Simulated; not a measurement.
**ThS2 (fluorite): other levels of theory at one geometry**

How much do the gap and the pressure of ThS2 (fluorite) depend on the functional and spin–orbit coupling? This structure was made by substitution into a known type, so it needn't be the compound's stable form.

Method: DFT at several levels, plane waves, PAW.

## (1) Starting point

The structure is cubic, space group Fm-3m (No. 225). Conventional cell: a = 6.676 Å, b = 6.676 Å, c = 6.676 Å, α = 90.00°, β = 90.00°, γ = 90.00°. Th (site symmetry m-3m) is surrounded by 8 S at 2.89 Å. S (site symmetry -43m) has 4 Th at 2.89 Å as nearest neighbours.

Structure file:

```cif
data_structure
_symmetry_space_group_name_H-M 'Fm-3m'
_symmetry_Int_Tables_number 225
_cell_length_a 6.6757
_cell_length_b 6.6757
_cell_length_c 6.6757
_cell_angle_alpha 90.000
_cell_angle_beta 90.000
_cell_angle_gamma 90.000
_cell_volume 297.50
loop_
_atom_site_label
_atom_site_type_symbol
_atom_site_symmetry_multiplicity
_atom_site_Wyckoff_symbol
_atom_site_fract_x
_atom_site_fract_y
_atom_site_fract_z
_atom_site_occupancy
Th1 Th 4 a 0.00000 0.00000 0.00000 1
S1 S 8 c 0.25000 0.75000 0.75000 1
```

An earlier run at PBE left this cell at 24.791 Å³/atom and 0.00 GPa (6×6×6 mesh), mesh gap 2.60 eV.

Levels to run: PBE+SOC; r²SCAN; PBEsol; LDA; HSE06. Hardware: 2 threads of Arm Neoverse V1, shared host.

## (2) PBE+SOC

input.yaml

```yaml
crystal:
  lattice:
    - [0.0, 3.3378280531, 3.3378280531]
    - [3.3378280531, 0.0, 3.3378280531]
    - [3.3378280531, 3.3378280531, 0.0]
  atoms:
    - { symbol: Th, position: [0.0, 0.0, 0.0] }
    - { symbol: S, position: [0.25, 0.25, 0.25] }
    - { symbol: S, position: [0.75, 0.75, 0.75] }
basis:
  ecutwfc: 420
  ecutrho_ratio: 4
kpoints:
  mp_grid: { grid: [6, 6, 6] }
hamiltonian:
  xc: pbe
scf:
  occupations: { method: gaussian, width: 0.05 }
output:
  forces: true
  stress: true
  eigenvalues: true
  populations: true
  hubbard: { sites: [{ species: Th, l: f }] }
  dos: { projected: true, de: 0.02 }
  write_density: true
  write_potential: true
  elf: true
  volumetric_format: npy
magnetization:
  noncollinear: true
  spin_orbit: true
```

On the command line:

```sh
> dft run input.yaml --threads 2 --pin off --max-ram 3072MiB --backend cpu --events-out ev --progress --plain --runs-dir out
```

What it wrote:

```text
Warning: RAYON_NUM_THREADS=2 ignored (pool sized by the plan → 2); use --threads N
Th: projections on atomic orbitals take those of the free atom [Xe 4f14 5d10] 5f0 6s2 6p6 6d2 7s2, of charge +0.00 (hamiltonian.pseudopotentials.projection_atoms); the dataset's partial waves leave at most 4.1e-5 of an orbital's norm unspanned inside its sphere
Engine: dft, aarch64-unknown-linux-gnu
Pseudopotentials: kind: paw_fr
Pseudopotential: Th, paw_fr, valence charge 12, recommended cutoff 420 eV (normal), Th.paw#standard-fr
Pseudopotential: S, paw_fr, valence charge 6, recommended cutoff 420 eV (normal), S.paw#standard-fr
Functional definition: PBE
  parameter kappa = 0.804
  parameter beta = 0.06672455060314922
  exchange = pbe_x(kappa = kappa, mu = beta*pi^2/3)
  correlation = pbe_c(beta = beta)
non-collinear run that drives no moment, with spin-orbit: no starting moment large enough to seed its density (crystal.atoms[].spin), no starting occupations that ask for one, no magnetisation constraint and no magnetic field, so the semilocal B_xc is pinned to zero
Crystal: 3 atoms, lattice volume = 74.374 Å³
Basis set: ecut = 420 eV, 1459 PW (Γ), exchange–correlation on 64×64×64 points (8 copies of the dense FFT grid, shifted against one another)
Bands: 32, of which v1, the nominal top of the filled ones, is band 24 counted from 1 (23 counted from 0)
Symmetry: 48 space group operations + 48 with time reversal
Magnetic group: BNS 225.117 (UNI 1619), of the structure as read, at distance tolerance 4.2e-5 Å
k-points: 16 of 216
Projection manifold: j_resolved (fully-relativistic pseudo-atomic orbitals)
Non-local potential: Th, projectors of the file, l = 0: 3, l = 1: 4, l = 2: 4, l = 3: 6
Non-local potential: S, projectors of the file, l = 0: 2, l = 1: 4, l = 2: 4
PAW form: soft (Blöchl's): semilocal exchange-correlation on the pseudo side does not see the compensation charge
PAW one-centre angular grid: Th, 590 points (default); XC on 64 Gauss nodes
PAW one-centre angular grid: S, 110 points (default); XC on 64 Gauss nodes
Initial density: superposition of atomic densities (chi_scale 0.1, normalization cell, long waves kept (reshape's long-wave potential 0.00 eV rms))
Initial wavefunctions: pseudopotential atomic-orbital guess
Functional: x = pbe(κ = 0.804, μ = 0.2195149727645171), c = pbe(β = 0.06672455060314922)
SCF iter   1: F=—  HF=-15117.269945 eV  |F-HF|=—  |Δ(HF+E_count)|=         —  Δρ=2.82e-2  dr2=6.93e-1  dr2_m=0.00e0 (ungated)  ethr=3.10e-3  |M|=0.00e0 ∫|m|=0.00e0 μB  |m|>n=0.0e0 m-floor=0.0e0 τ_xc=0.0e0  β_m=0.30  ⟨swp⟩=5.5  Hψ=1316  notcnv=0
preconditioner: auto → none  [insulator: Δε(μ)=2.659 eV  Ē_g=9.327 eV  σ=0.050 eV  W_gap=1.00  n_scr=14 (ndim 8)  ℏωp=19.3 eV  f_vac=0.000  D(μ)=0.00/eV (n_scr^D=0)  ε∞_Penn≈5.3]
SCF iter   2: F=—  HF=-15117.172013 eV  |F-HF|=—  |Δ(HF+E_count)|=   9.79e-2  Δρ=1.86e-2  dr2=2.68e-1  dr2_m=0.00e0 (ungated)  ethr=2.89e-3  |M|=0.00e0 ∫|m|=0.00e0 μB  |m|>n=0.0e0 m-floor=0.0e0 τ_xc=0.0e0  β_m=0.54  ⟨swp⟩=2.6  Hψ=367  notcnv=0  defer=50
SCF iter   3: F=—  HF=-15117.155904 eV  |F-HF|=—  |Δ(HF+E_count)|=   1.61e-2  Δρ=2.91e-3  dr2=4.56e-3  dr2_m=0.00e0 (ungated)  ethr=1.12e-3  |M|=0.00e0 ∫|m|=0.00e0 μB  |m|>n=0.0e0 m-floor=0.0e0 τ_xc=0.0e0  β_m=0.60  ⟨swp⟩=2.8  Hψ=379  notcnv=0  defer=50
SCF iter   4: F=—  HF=-15117.158593 eV  |F-HF|=—  |Δ(HF+E_count)|=   2.69e-3  Δρ=9.76e-4  dr2=1.43e-3  dr2_m=0.00e0 (ungated)  ethr=1.90e-5  |M|=0.00e0 ∫|m|=0.00e0 μB  |m|>n=0.0e0 m-floor=0.0e0 τ_xc=0.0e0  β_m=0.50  ⟨swp⟩=3.1  Hψ=447  notcnv=0  defer=50
SCF iter   5: F=—  HF=-15117.158333 eV  |F-HF|=—  |Δ(HF+E_count)|=   2.60e-4  Δρ=4.15e-4  dr2=6.93e-5  dr2_m=0.00e0 (ungated)  ethr=5.96e-6  |M|=0.00e0 ∫|m|=0.00e0 μB  |m|>n=0.0e0 m-floor=0.0e0 τ_xc=0.0e0  β_m=0.62  ⟨swp⟩=2.7  Hψ=422  notcnv=0  defer=50
SCF iter   6: F=—  HF=-15117.158424 eV  |F-HF|=—  |Δ(HF+E_count)|=   9.11e-5  Δρ=5.15e-5  dr2=1.31e-6  dr2_m=0.00e0 (ungated)  ethr=2.89e-7  |M|=0.00e0 ∫|m|=0.00e0 μB  |m|>n=0.0e0 m-floor=0.0e0 τ_xc=0.0e0  β_m=0.81  ⟨swp⟩=2.1  Hψ=369  notcnv=0  defer=50
SCF iter   7: F=-15117.158426 eV  HF=-15117.158426 eV  |F-HF|=3.79e-8  |Δ(HF+E_count)|=   2.08e-6  Δρ=6.60e-6  dr2=3.20e-8  dr2_m=0.00e0 (ungated)  ethr=4.17e-10  |M|=0.00e0 ∫|m|=0.00e0 μB  |m|>n=0.0e0 m-floor=0.0e0 τ_xc=0.0e0  ⟨swp⟩=20.1  Hψ=2442  notcnv=0
SCF 1 converged in 7 iterations: F = -15117.158426 eV  dr2 = 3.20e-8
SCF converged after 7 iterations
Magnetization: |M| = 0.0000 μB,  M = (+0.0000, +0.0000, +0.0000) μB
Absolute magnetization: 0.0000 μB (∫|m|)
  site 0: m = (+0.0000, +0.0000, +0.0000) μB, |m| = 0.0000 μB  (R = 1.19 Å)
  site 1: m = (+0.0000, +0.0000, +0.0000) μB, |m| = 0.0000 μB  (R = 1.19 Å)
  site 2: m = (+0.0000, +0.0000, +0.0000) μB, |m| = 0.0000 μB  (R = 1.19 Å)
Free energy (F): -15117.158426 eV
Harris-Foulkes:  -15117.158426 eV  (|F-HF|=3.79e-8)
Internal energy: -15117.158426 eV  (E = F + TS)
E sigma→0 (E₀):  -15117.158426 eV
Fermi energy:    10.105995 eV
--- Per-component energies (eV) ---
  E_band       = -32.856755
  E_kinetic    = 443.856311
  E_local      = -657.942198  (includes V_loc(G=0)·N_el)
  E_nonlocal   = 213.216473
  E_hartree    = 189.954150
  E_xc         = -585.780113
  E_vxc        = -354.516378  (∫ρ·V_xc dr)
  E_paw        = -13318.659408  (= ΣΔE_a)
  E_vpaw       = -57.376913  (= ΣTr[D̂ρ^β])
  E_aug_tail   = 0.000003  (compensation charges beyond the density's cutoff)
  E_ewald      = -1401.803644
  E_smearing   = -0.000000  (= −TS)
  E_closure    = -0.000000  (closes the sum)
  Σ components = -15117.158426   (vs F -15117.158426, Δ=0.00e0)
--- Forces (eV/Å), atoms counted from 1 ---
  atom   1  Th    -0.00000000     0.00000000    -0.00000000
  atom   2  S     -0.00000000    -0.00000000     0.00000000
  atom   3  S      0.00000000    -0.00000000    -0.00000000
  max |Σ_I F_I| component: 1.85e-17 eV/Å
--- Stress (GPa, compression-positive) ---
       -0.085218      -0.000000       0.000000
       -0.000000      -0.085218       0.000000
       -0.000000      -0.000000      -0.085218
  P = ⅓ Tr σ = -0.0852 GPa (-0.852 kbar)
--- Band table (eV; the first three rows and the last of 16) ---
  k-point 0: bands = ["-29.3488", "-29.3488", "-13.1152", "-13.1152", "-5.5708", "-5.5708", "-5.5708", "-5.5708", "-3.4392", "-3.4392", "-1.4613", "-1.4613", "5.1855", "5.1855", "5.1855", "5.1855", "5.2020", "5.2020", "8.4165", "8.4165", "8.6189", "8.6189", "8.6189", "8.6189", "11.4027", "11.4027", "11.4027", "11.4027", "12.4173", "12.4173", "12.5877", "12.5877"]
  k-point 1: bands = ["-29.3467", "-29.3467", "-13.1308", "-13.1308", "-5.8091", "-5.8091", "-5.5915", "-5.5915", "-3.0419", "-3.0419", "-1.6277", "-1.6277", "5.3717", "5.3717", "5.3721", "5.3721", "5.7234", "5.7234", "8.0497", "8.0497", "8.2558", "8.2558", "8.3338", "8.3338", "11.7037", "11.7037", "11.7467", "11.7467", "12.4260", "12.4260", "12.5521", "12.5521"]
  k-point 2: bands = ["-29.3425", "-29.3425", "-13.1619", "-13.1619", "-6.1429", "-6.1429", "-5.6321", "-5.6321", "-2.6270", "-2.6270", "-1.6018", "-1.6018", "5.7543", "5.7543", "5.7688", "5.7688", "6.7126", "6.7126", "7.3233", "7.3233", "7.7630", "7.7630", "7.9832", "7.9832", "11.8126", "11.8126", "12.1440", "12.1440", "12.2741", "12.2741", "12.3905", "12.3905"]
  k-point 15: bands = ["-29.3376", "-29.3376", "-13.1968", "-13.1968", "-6.3095", "-6.3095", "-5.8985", "-5.8985", "-2.1044", "-2.1044", "-1.4642", "-1.4642", "4.9090", "4.9090", "6.0746", "6.0746", "7.0441", "7.0441", "7.7140", "7.7140", "8.2344", "8.2344", "8.6969", "8.6969", "11.6543", "11.6543", "12.0625", "12.0625", "12.1714", "12.1714", "12.3996", "12.3996"]
--- Löwdin populations: 3 sites ---
  site symbol       q [e]
     0     Th     11.3853
     1      S      6.2695
     2      S      6.2695
  spilling = 0.003156 (of n_electrons = 24.000000)
--- Occupation matrices: 1 shell (Löwdin-built; ε = 2.00e-2, provisional) ---
  Th0 f_5F: site group Oh (m-3m)
  Th0 f_5F spinor Tr n = 0.7110  λ = 0.031 0.031 0.031 0.031 0.031 0.031 0.037 0.037 0.045 0.045 0.045 0.045 0.136 0.136  [12× z3 0.17 (T1u 0.50) G3/2u(0.67) | 2× xyz 1.00 (A2u 1.00) E5/2u(1.00)]
  Tr n, λ and their labels are of the run-group-symmetrised matrices; stabiliser: 96 of 96 elements of G0×{1,Θ} (closed), max defect 3.1e-16 at τ = 4.2e-3
```

It took 7 s on 2 threads of Arm Neoverse V1, shared host; peak memory 0.52 GiB.

Result: volume 24.791 Å³/atom, pressure -0.09 GPa, mesh gap 2.60 eV.

The density of states, summed over windows 1 eV wide (valence-band top at zero):

```
from  to  total  S 3p  Th 6d  Th 5f
  -7  -6   0.00  0.00   0.00   0.00
  -6  -5   0.00  0.00   0.00   0.00
  -5  -4   0.05  0.03   0.01   0.00
  -4  -3   2.39  1.63   0.55   0.03
  -3  -2   3.40  2.46   0.61   0.10
  -2  -1   2.53  1.93   0.28   0.19
  -1   0   3.64  2.87   0.31   0.35
   0   1   0.00  0.00   0.00   0.00
   1   2   0.00  0.00   0.00   0.00
   2   3   2.13  0.06   0.74   1.17
```

How the shells are filled (orbitals counted by the eigenvalues of the occupation matrices):

| shell | channel | electrons | over 0.8 | 0.2 to 0.8 | under 0.2 |
| --- | --- | --- | --- | --- | --- |
| Th 5f (atom 1) | both spins | 0.71 | 0 | 0 | 14 |

The maps below are laid out on this run's own conventional cell (a, b, c = 6.676, 6.676, 6.676 Å).

Density in a lattice plane of the grid's cell (edges 6.68 and 6.68 Å, at 0.250 of the third edge), which holds S.

Values in e/Å³, 12 rows by 12 columns:
```
0.07 0.12 0.27 0.38 0.27 0.12 0.07 0.12 0.27 0.38 0.27 0.12
0.10 0.27 0.89 1.09 0.89 0.27 0.10 0.27 0.89 1.09 0.89 0.27
0.12 0.38 1.09 0.24 1.09 0.38 0.12 0.38 1.09 0.24 1.09 0.38
0.10 0.27 0.89 1.09 0.89 0.27 0.10 0.27 0.89 1.09 0.89 0.27
0.07 0.12 0.27 0.38 0.27 0.12 0.07 0.12 0.27 0.38 0.27 0.12
0.06 0.07 0.10 0.12 0.10 0.07 0.06 0.07 0.10 0.12 0.10 0.07
0.07 0.12 0.27 0.38 0.27 0.12 0.07 0.12 0.27 0.38 0.27 0.12
0.10 0.27 0.89 1.09 0.89 0.27 0.10 0.27 0.89 1.09 0.89 0.27
0.12 0.38 1.09 0.24 1.09 0.38 0.12 0.38 1.09 0.24 1.09 0.38
0.10 0.27 0.89 1.09 0.89 0.27 0.10 0.27 0.89 1.09 0.89 0.27
0.07 0.12 0.27 0.38 0.27 0.12 0.07 0.12 0.27 0.38 0.27 0.12
0.06 0.07 0.10 0.12 0.10 0.07 0.06 0.07 0.10 0.12 0.10 0.07
```
Columns run along the first of these edges and rows up along the second, over one cell in 12 and 12 even steps from the bottom left corner. Atoms in the plane (fractional): S at (0.25, 0.25), S at (0.75, 0.75), S at (0.25, 0.75), S at (0.75, 0.25).

ELF in the same plane.

Values, 12 rows by 12 columns:
```
0.05 0.23 0.64 0.73 0.64 0.24 0.05 0.23 0.64 0.73 0.64 0.24
0.10 0.64 0.85 0.71 0.85 0.64 0.10 0.64 0.85 0.71 0.85 0.64
0.13 0.73 0.71 0.01 0.71 0.73 0.13 0.73 0.71 0.01 0.71 0.73
0.10 0.64 0.85 0.71 0.85 0.64 0.10 0.64 0.85 0.71 0.85 0.64
0.05 0.24 0.64 0.73 0.64 0.23 0.05 0.24 0.64 0.73 0.64 0.23
0.03 0.05 0.10 0.13 0.10 0.05 0.03 0.05 0.10 0.13 0.10 0.05
0.05 0.23 0.64 0.73 0.64 0.24 0.05 0.23 0.64 0.73 0.64 0.24
0.10 0.64 0.85 0.71 0.85 0.64 0.10 0.64 0.85 0.71 0.85 0.64
0.13 0.73 0.71 0.01 0.71 0.73 0.13 0.73 0.71 0.01 0.71 0.73
0.10 0.64 0.85 0.71 0.85 0.64 0.10 0.64 0.85 0.71 0.85 0.64
0.05 0.24 0.64 0.73 0.64 0.23 0.05 0.24 0.64 0.73 0.64 0.23
0.03 0.05 0.10 0.13 0.10 0.05 0.03 0.05 0.10 0.13 0.10 0.05
```
Columns run along the first of these edges and rows up along the second, over one cell in 12 and 12 even steps from the bottom left corner. Atoms in the plane (fractional): S at (0.25, 0.25), S at (0.75, 0.75), S at (0.25, 0.75), S at (0.75, 0.25).

Both are smooth fields of the valence electrons: close to the nuclei they are not physical.

Maxima of ELF outside the ion cores: 0.89 in the shell around S, 0.9 Å from S.

ELF in the plane through atom 1 (Th) and two of its nearest S neighbours, 7.2 Å on a side, that atom in the middle and its first bond to the right.

Values, 10 rows by 13 columns:
```
0.80 0.43 0.12 0.72 0.83 0.82 0.52 0.10 0.10 0.05 0.02 0.03 0.32
0.05 0.80 0.32 0.88 0.15 0.34 0.82 0.39 0.03 0.00 0.01 0.15 0.72
0.81 0.52 0.14 0.75 0.85 0.88 0.71 0.15 0.02 0.02 0.05 0.07 0.41
0.38 0.66 0.53 0.15 0.21 0.31 0.42 0.23 0.04 0.25 0.67 0.70 0.36
0.85 0.50 0.80 0.72 0.32 0.77 0.22 0.80 0.34 0.73 0.79 0.48 0.84
0.84 0.48 0.79 0.73 0.34 0.80 0.22 0.77 0.32 0.72 0.80 0.50 0.85
0.36 0.70 0.67 0.25 0.04 0.23 0.42 0.31 0.21 0.15 0.53 0.66 0.38
0.41 0.07 0.05 0.02 0.02 0.15 0.71 0.88 0.85 0.75 0.14 0.52 0.81
0.72 0.15 0.01 0.00 0.03 0.39 0.82 0.34 0.15 0.88 0.32 0.80 0.05
0.32 0.03 0.02 0.05 0.10 0.10 0.52 0.82 0.83 0.72 0.12 0.43 0.80
```
Atoms in the plane (Å from the middle): S (2.9, 0.0), S (-1.0, 2.7), S (1.0, -2.7), S (-2.9, 0.0), Th (0.0, 0.0).

## (3) r²SCAN

Changes to input.yaml since step 2:

```diff
@@ -10,3 +10,3 @@
 basis:
-  ecutwfc: 420
+  ecutwfc: 500
   ecutrho_ratio: 4
@@ -15,3 +15,3 @@
 hamiltonian:
-  xc: pbe
+  xc: r2scan
 scf:
@@ -24,3 +24,2 @@
   hubbard: { sites: [{ species: Th, l: f }] }
-  dos: { projected: true, de: 0.02 }
   write_density: true
@@ -29,4 +28 @@
   volumetric_format: npy
-magnetization:
-  noncollinear: true
-  spin_orbit: true
```

On the command line:

```sh
> dft run input.yaml --threads 2 --pin off --max-ram 3072MiB --backend cpu --events-out ev --progress --plain --runs-dir out
```

What it wrote, shortened:

```text
Warning: RAYON_NUM_THREADS=2 ignored (pool sized by the plan → 2); use --threads N
Th: projections on atomic orbitals take those of the free atom [Xe 4f14 5d10] 5f0 6s2 6p6 6d2 7s2, of charge +0.00 (hamiltonian.pseudopotentials.projection_atoms); the dataset's partial waves leave at most 9.8e-5 of an orbital's norm unspanned inside its sphere
[...]
Pseudopotentials: kind: paw
Pseudopotential: Th, paw, valence charge 12, recommended cutoff 500 eV (meta_gga), Th.paw
Pseudopotential: S, paw, valence charge 6, recommended cutoff 500 eV (meta_gga), S.paw
Functional definition: r2SCAN
[...]
Crystal: 3 atoms, lattice volume = 74.374 Å³
Basis set: ecut = 500 eV, 1917 PW (Γ), exchange–correlation on 144×144×144 points (64 copies of the dense FFT grid, shifted against one another)
Bands: 16, of which v1, the nominal top of the filled ones, is band 12 counted from 1 (11 counted from 0)
Symmetry: 48 space group operations
[...]
--- Stress (GPa, compression-positive) ---
        0.174831       0.000000       0.000000
       -0.000000       0.174831      -0.000000
        0.000000       0.000000       0.174831
  P = ⅓ Tr σ = 0.1748 GPa (1.748 kbar)
--- Band table (eV; the first three rows and the last of 16) ---
  k-point 0: bands = ["-30.7212", "-8.2292", "-8.2292", "-8.2292", "-4.1428", "-2.1027", "4.9008", "4.9008", "4.9008", "8.3808", "8.3808", "8.3808", "11.6396", "11.6396", "12.8386", "12.8386"]
[...]
--- Löwdin populations: 3 sites ---
  site symbol       q [e]
     0     Th     11.3149
     1      S      6.3072
     2      S      6.3072
  spilling = 0.002948 (of n_electrons = 24.000000)
--- Occupation matrices: 1 shell (Löwdin-built; ε = 2.00e-2, provisional) ---
  Th0 f_5F: site group Oh (m-3m)
  Th0 f_5F -      Tr n = 0.3477  λ = 0.029 0.029 0.029 0.042 0.042 0.042 0.136  [6× z3 0.17 (T1u 0.50) T1u(0.50) | xyz 1.00 (A2u 1.00) A2u(1.00)]
  Tr n, λ and their labels are of the run-group-symmetrised matrices; stabiliser: 96 of 96 elements of G0×{1,Θ} (closed), max defect 2.9e-16 at τ = 4.2e-3
```

Wall time 3.3 s (2 threads of Arm Neoverse V1, shared host); peak memory 0.53 GiB.

Read off: volume 24.791 Å³/atom, pressure 0.17 GPa, mesh gap 2.98 eV.

Axes a, b and c in the maps are those of this run's conventional cell (a, b, c = 6.676, 6.676, 6.676 Å).

Density in a lattice plane of the grid's cell (edges 6.68 and 6.68 Å, at 0.250 of the third edge), which holds S.

Ten even steps from ' ' (0.06 e/Å³) to '@' (1.09 e/Å³):
```
          ......                  ......        
      ..::======::..          ..::======::..    
    ..--**@@@@@@**--..      ..--**@@@@@@**--..  
  ..::**@@@@##@@@@**::..  ..::**@@@@##@@@@**::..
  ..--##@@++..++@@##--..  ..--##@@++..++@@##--..
  ..::**@@@@##@@@@**::..  ..::**@@@@##@@@@**::..
    ..--**@@@@@@**--..      ..--**@@@@@@**--..  
      ..::======::..          ..::======::..    
          ......                  ......        
                                                
          ......                  ......        
      ..::======::..          ..::======::..    
    ..--**@@@@@@**--..      ..--**@@@@@@**--..  
  ..::**@@@@##@@@@**::..  ..::**@@@@##@@@@**::..
  ..--##@@++..++@@##--..  ..--##@@++..++@@##--..
  ..::**@@@@##@@@@**::..  ..::**@@@@##@@@@**::..
    ..--**@@@@@@**--..      ..--**@@@@@@**--..  
      ..::======::..          ..::======::..    
          ......                  ......        
                                                
```
Columns run along the first of these edges and rows up along the second, over one cell in 24 and 20 even steps from the bottom left corner. Atoms in the plane (fractional): S at (0.25, 0.25), S at (0.75, 0.75), S at (0.25, 0.75), S at (0.75, 0.25).

ELF in the same plane.

Ten even steps from '0' (0.01) to '9' (0.86):
```
001245554210001245554210
013789998731013789998731
027999999972027999999972
138995359983138995359983
148982028984148982028984
138995359983138995359983
027999999972027999999972
013789998731013789998731
001245554210001245554210
000001110000000001110000
001245554210001245554210
013789998731013789998731
027999999972027999999972
138995359983138995359983
148982028984148982028984
138995359983138995359983
027999999972027999999972
013789998731013789998731
001245554210001245554210
000001110000000001110000
```
Columns run along the first of these edges and rows up along the second, over one cell in 24 and 20 even steps from the bottom left corner. Atoms in the plane (fractional): S at (0.25, 0.25), S at (0.75, 0.75), S at (0.25, 0.75), S at (0.75, 0.25).

Both are smooth fields of the valence electrons: close to the nuclei they are not physical.

The highest ELF values outside the cores: 0.89 in the shell around S, 0.9 Å from S.

ELF in the plane through atom 1 (Th) and two of its nearest S neighbours, 7.2 Å on a side, that atom in the middle and its first bond to the right.

Ten even steps from '0' (0.01) to '9' (0.88):
```
9851158999986200100000013
6984279976898620000000037
0696389810389741000000158
3884389843799741000000147
9861158999998510000000014
6421113688753100000233211
4677631122344420003678864
9999985114899985116899998
9855898338852598338985589
9400798459700079548970049
9855898338952588338985589
8999986115899984115899999
4688763000244432211367764
1123320000013578863111246
4100000000158999998511689
7410000001479973489834883
8510000001479830189836960
7300000000268986799724896
3100000010026899998511589
```
Atoms in the plane (Å from the middle): S (2.9, 0.0), S (-1.0, 2.7), S (1.0, -2.7), S (-2.9, 0.0), Th (0.0, 0.0).

(Part 1 of 2 ends here.)
